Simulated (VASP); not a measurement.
# Au: surface energy

Au, slab, 7 atoms in the cell. R2SCAN; PAW potentials Au (PBE set).

Crystal: Au, Fm-3m; Vacuum (Å): 12; k-point spacing in the plane (1/Å): 0.25; Face: (1 1 1); Atomic planes: 7; Free planes on each face: 2; Starting cell: bulk cell relaxed first with the same functional.

## Input

INCAR.step1:
```
SYSTEM = Au
  ALGO = Normal
  EDIFF = 1E-4
  ENCUT = 340
  ISMEAR = 1
  KPAR = 4
  LASPH = .True.
  LCHARG = .False.
  LMIXTAU = .True.
  LREAL = .False.
  LWAVE = .False.
  METAGGA = R2SCAN
  NELM = 120
  PREC = Accurate
  SIGMA = 0.1
```

INCAR.step3, as INCAR.step1 but for:
```
+ DIPOL = 0.5 0.5 0.5
+ EDIFFG = -0.01
+ IBRION = 1
+ IDIPOL = 3
+ ISIF = 2
+ LDIPOL = .True.
+ LVACPOTAV = .True.
+ LVHAR = .True.
+ NSW = 80
```

KPOINTS.step1:
```
Automatic mesh
0
Gamma
  10 10 23
  0 0 0
```

KPOINTS.step2:
```
Automatic mesh
0
Gamma
  10 10 1
  0 0 0
```

POSCAR.step1:
```
Au
1.0
    2.9133442388      0.0000000000      0.0000000000
   -1.4566721194      2.5230301209      0.0000000000
    1.4566721194      0.8410100403      2.3787356101
Au
1
Direct
    0.0000000000      0.0000000000      0.0000000000
```

POSCAR.step2:
```
Au
1.0
    2.9133442388      0.0000000000      0.0000000000
   -1.4566721194      2.5230301209      0.0000000000
    0.0000000000      0.0000000000     26.2724136622
Au
7
Direct
    0.3333333333      0.1666666667      0.2283764285
    0.0000000000      0.5000000000      0.3189176191
    0.6666666667      0.8333333333      0.4094588095
    0.3333333333      0.1666666667      0.5000000000
    0.0000000000      0.5000000000      0.5905411905
    0.6666666667      0.8333333333      0.6810823809
    0.3333333333      0.1666666667      0.7716235715
```

POSCAR.step3:
```
Au
1.0
    2.9133442388      0.0000000000      0.0000000000
   -1.4566721194      2.5230301209      0.0000000000
    0.0000000000      0.0000000000     26.2724136622
Au
7
Selective dynamics
Direct
    0.3333333333      0.1666666667      0.2283764285  T T T
    0.0000000000      0.5000000000      0.3189176191  T T T
    0.6666666667      0.8333333333      0.4094588095  F F F
    0.3333333333      0.1666666667      0.5000000000  F F F
    0.0000000000      0.5000000000      0.5905411905  F F F
    0.6666666667      0.8333333333      0.6810823809  T T T
    0.3333333333      0.1666666667      0.7716235715  T T T
```

Commands (each step's output is kept before the next begins):
```
cat potpaw_PBE.64/Au/POTCAR > POTCAR
cp INCAR.step1 INCAR
cp KPOINTS.step1 KPOINTS
cp POSCAR.step1 POSCAR
mpirun -np 4 vasp_std > vasp.out
rm WAVECAR CHG
cp KPOINTS.step2 KPOINTS
cp POSCAR.step2 POSCAR
mpirun -np 4 vasp_std > vasp.out
rm WAVECAR CHG
cp INCAR.step3 INCAR
cp POSCAR.step3 POSCAR
mpirun -np 4 vasp_std > vasp.out
```

## Result

- Surface energy (J/m²): 0.85
- Work function, upper and lower face (eV): 5.02, 5.02

Work function: 5.02 eV on both faces.

Spacings from the top against the bulk: +0.4 %, -1.4 %, -0.0 %.

VASP 6.6.1 took 969 s on 4 cores (Intel Xeon Platinum 8259CL @ 2.50GHz (Skylake/Cascade Lake)), a shared host.
